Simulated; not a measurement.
All numbers below come from an electronic-structure code, DFT PBE, scalar-relativistic, plane waves, PAW. All cells share a 420 eV cutoff and Γ-centred k meshes spaced about 0.3 Å⁻¹ or finer (0.25 for metals, 2π included). No spin polarisation in the final relaxations.

Temperature and zero-point effects are left out. All come from trial cells, and lower structures may exist.

Problem. These unrelaxed guesses for Zn3In4O are each relaxed within their symmetry. Order them by the energy at which they end, lowest first.
A.

Space group P3m1 (No. 156). a = 3.250 Å, b = 3.250 Å, c = 16.200 Å, α = 90.00°, β = 90.00°, γ = 120.00°
```csv
atom,site,symmetry,x,y,z
Zn,1b,3m.,0.3333,0.6667,0.9630
Zn,1a,3m.,0.0000,0.0000,0.1230
Zn,1a,3m.,0.0000,0.0000,0.8400
In,1c,3m.,0.6667,0.3333,0.7160
In,1b,3m.,0.3333,0.6667,0.2530
In,1a,3m.,0.0000,0.0000,0.5620
In,1c,3m.,0.6667,0.3333,0.4070
O,1a,3m.,0.0000,0.0000,0.0000
```

B.

Space group Cmmm (No. 65). a = 7.076 Å, b = 10.011 Å, c = 3.544 Å, α = 90.00°, β = 90.00°, γ = 90.00°
| atom | site | symmetry | x | y | z |
| --- | --- | --- | --- | --- | --- |
| Zn | 2b | mmm | 0.5000 | 0.0000 | 0.0000 |
| Zn | 4f | ..2/m | 0.2500 | 0.2500 | 0.5000 |
| In | 4i | m2m | 0.5000 | 0.2468 | 0.0000 |
| In | 4h | 2mm | 0.7441 | 0.0000 | 0.5000 |
| O | 2a | mmm | 0.0000 | 0.0000 | 0.0000 |

C.

Space group P-3m1 (No. 164). a = 3.300 Å, b = 3.300 Å, c = 15.700 Å, α = 90.00°, β = 90.00°, γ = 120.00°
| atom | site | symmetry | x | y | z |
| --- | --- | --- | --- | --- | --- |
| Zn | 1b | -3m. | 0.0000 | 0.0000 | 0.5000 |
| Zn | 2d | 3m. | 0.6667 | 0.3333 | 0.2220 |
| In | 2d | 3m. | 0.3333 | 0.6667 | 0.3610 |
| In | 2d | 3m. | 0.6667 | 0.3333 | 0.9170 |
| O | 1a | -3m. | 0.0000 | 0.0000 | 0.0000 |

D.

Space group R3m:H (No. 160). a = 7.614 Å, b = 7.614 Å, c = 9.999 Å, α = 90.00°, β = 90.00°, γ = 120.00°
```tsv
atom	site	symmetry	x	y	z
Zn	9b	.m	0.2537	0.7463	0.5033
In	3a	3m	0.3333	0.6667	0.3550
In	9b	.m	0.4209	0.5791	0.0203
O	3a	3m	0.3333	0.6667	0.5778
```

Solution. A (ends in P3m1, 0 meV/atom), D (ends in R3m, 47 meV/atom), C (ends in P-3m1, 69 meV/atom), B (ends in Cmmm, 83 meV/atom).

For metals, differences of a few meV/atom aren't resolved. With atoms moved at random, P-3m1 came back. The P3m1 cell has imaginary phonons, to 34i cm⁻¹ on its k mesh, which in a cell without a gap can be an artefact. Without a clear test, and held by symmetry: R3m and Cmmm. Some types were kept out of the candidates beforehand, so the set may lack a known form.

Time and hardware: 8 of the runs behind this (inputs of 8 atoms; 1 unconverged or failed) lasted 11 s to 5.9 min of wall time each (median 62 s), on one thread of Intel Xeon 6975P-C (Granite Rapids). Launch command: `dft run input.yaml --threads 1 --pin off --max-ram 2560MiB --backend cpu --events-out ev --progress --plain --runs-dir out`. The hosts were shared, and the program was a development build.
